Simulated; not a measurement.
Computed with an electronic-structure code, DFT PBE, scalar-relativistic, plane waves, PAW. All cells share a 420 eV cutoff and Γ-centred k meshes spaced at most about 0.3 Å⁻¹ (about 0.25 or finer for metals, 2π included). No spin polarisation in the final relaxations.

These are static total energies at zero pressure. All come from trial cells, and lower structures may exist.

Problem. These unrelaxed guesses for GeI4 are each relaxed within their symmetry. Order them by the energy at which they end, lowest first.
A.

```
Ge I
1.0
     3.64282    2.10318    5.36586
    -3.64282    2.10318    5.36586
     0.00000   -4.20637    5.36586
Ge I
1 4
Direct
  0.00000 0.00000 0.00000
  0.50000 0.50000 0.50000
  0.50000 0.50000 0.00000
  0.00000 0.50000 0.50000
  0.50000 0.00000 0.50000
```

B.

```
Ge I
1.0
     7.19035    0.00000    0.00000
    -3.59517    6.22702    0.00000
     0.00000    0.00000    5.99926
Ge I
1 4
Direct
  0.00000 0.00000 0.50000
  0.33333 0.66667 0.00000
  0.66667 0.33333 0.00000
  0.33333 0.66667 0.50000
  0.66667 0.33333 0.50000
```

Solution. B (ends in P6/mmm, 0 meV/atom), A (ends in R-3m, 52 meV/atom). Even the lowest end lies +0.50 eV/atom against the elements.

Weakly bound directions are ill-defined at this level, which has no dispersion term (R-3m), and this can change margins and order among such cells. These runs have no spin–orbit coupling, which can matter for I. A magnetic state wasn't ruled out in cells without spin, among them P6/mmm, R-3m. Cells relaxed within their symmetry can be saddle points. The part of the Crystallography Open Database at hand lists GeI4 in space group No. 205, which no cell shown has. Some structure types and database cells were kept out of the candidates from the start, so a known form may be missing.

Of two of the runs behind this (PBE cell relaxation; inputs of 5 atoms), the shorter took 32 s of wall time and the longer 5.6 min, on one thread of Intel Xeon 6975P-C (Granite Rapids) or Intel Xeon Platinum 8259CL (Skylake/Cascade Lake). Launch command: `dft run input.yaml --threads 1 --pin off --max-ram 2560MiB --backend cpu --events-out ev --progress --plain --runs-dir out`. The hosts were shared with other jobs. The program was a development build.
